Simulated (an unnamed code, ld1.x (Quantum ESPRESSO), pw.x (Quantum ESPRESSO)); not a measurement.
silicon (Si): does the PAW potential hold in the solid?

* Element: silicon (Si)
* Generator: ld1.x (Quantum ESPRESSO) 7.5
* Type: PAW
* Functional: PBE
* Relativity: scalar-relativistic
* Frozen core: [Ne]
* Valence charge: 4
* Reference configuration: 3s2 3p2
* Partial waves: 3s (bound): rcut 1.25, rcutus 1.55 bohr; 3s channel at -0.35 Ry: rcut 1.25, rcutus 1.55 bohr; 3p (bound): rcut 1.95, rcutus 2.10 bohr; 3p channel at 0.25 Ry: rcut 1.95, rcutus 2.10 bohr; 3d channel at 0.5 Ry: rcut 1.80, rcutus 2.25 bohr
* Local potential: all-electron potential smoothed inside 1.45 bohr (lloc = -2)
* Core correction: Bessel-smoothed model core inside 1.60 bohr
* Augmentation charge: PSQ, inside the norm-conserving radii

Atomic tests: cutoffs needed: 15 Ry and 18 Ry (the cutoffs (Ry, on a coarse ladder) from which the occupation-weighted sum of valence levels, in a spherical-Bessel basis at the reference potential, stays within 10 and 1 mRy of its value at 400 Ry); ghost test: no extra level below or beside the all-electron valence levels (s, p, d, f tested) (spherical-Bessel basis up to 400 Ry, 20 bohr box); largest excitation error: -59 meV (all-electron minus pseudo) for 3s1 3p0, out of 7 test configurations.

Crystal test: fcc Si in pw.x 7.5, no spin, 15³ k-points, Fermi–Dirac smearing 0.01 Ry, cutoffs 40/320 Ry. The lattice is a test structure that the element need not adopt, and mesh and smearing are coarse.

pw.x input:

```
&control
  calculation='scf', prefix='x', pseudo_dir='./', outdir='./tmp', tstress=.true., disk_io='low'
/
&system
  ibrav=0, nat=1, ntyp=1, ecutwfc=40, ecutrho=320, nbnd=9,
  occupations='smearing', smearing='fd', degauss=0.01
/
&electrons
  conv_thr=1e-09, mixing_beta=0.4, electron_maxstep=70
/
ATOMIC_SPECIES
Si 1.0 Si.UPF
CELL_PARAMETERS angstrom
  0.00000000 1.93209559 1.93209559
  1.93209559 0.00000000 1.93209559
  1.93209559 1.93209559 0.00000000
ATOMIC_POSITIONS crystal
Si 0.0000 0.0000 0.0000
K_POINTS automatic
15 15 15 0 0 0
```

```bash
pw.x < Si.scf.in > Si.scf.out
```

How does the run end?

It converges; the pressure is 0.89 GPa against 0.32 GPa from all-electron LAPW.  The log shows:

```
Message from routine setup:
     using ibrav=0 with symmetry is DISCOURAGED, use correct ibrav instead
     lattice parameter (alat)  =       5.1635  a.u.
     unit-cell volume          =      97.3447 (a.u.)^3
     number of electrons       =         4.00
     number of Kohn-Sham states=            9
     kinetic-energy cutoff     =      40.0000  Ry
     charge density cutoff     =     320.0000  Ry
     scf convergence threshold =      1.0E-09
     Exchange-correlation= SLA  PW   PBX  PBC
     number of k points=   120  Fermi-Dirac smearing, width (Ry)=  0.0100
     iteration #  1     ecut=    40.00 Ry     beta= 0.40
     total energy              =     -46.68705955 Ry
     estimated scf accuracy    <       0.00355816 Ry
     iteration #  2     ecut=    40.00 Ry     beta= 0.40
     total energy              =     -46.68689467 Ry
     estimated scf accuracy    <       0.00110114 Ry
     iteration #  3     ecut=    40.00 Ry     beta= 0.40
     total energy              =     -46.68693865 Ry
     estimated scf accuracy    <       0.00000356 Ry
     iteration #  4     ecut=    40.00 Ry     beta= 0.40
     total energy              =     -46.68693921 Ry
     estimated scf accuracy    <       0.00000001 Ry
     iteration #  5     ecut=    40.00 Ry     beta= 0.40
     the Fermi energy is    10.7490 ev
!    total energy              =     -46.68693924 Ry
     estimated scf accuracy    <          2.3E-10 Ry
     smearing contrib. (-TS)   =      -0.00201361 Ry
     The total energy is F=E-TS. E is the sum of the following terms:
     one-electron contribution =       5.09842588 Ry
     hartree contribution      =       0.03131589 Ry
     xc contribution           =      -3.65159814 Ry
     ewald contribution        =     -10.04589850 Ry
     one-center paw contrib.   =     -38.11717076 Ry
     convergence has been achieved in   5 iterations
          total   stress  (Ry/bohr**3)                   (kbar)     P=        8.92
```

Cost: one of the runs behind this took 1.4 s on one thread of Arm Neoverse V1. The machine was shared with other jobs, which can slow a run.
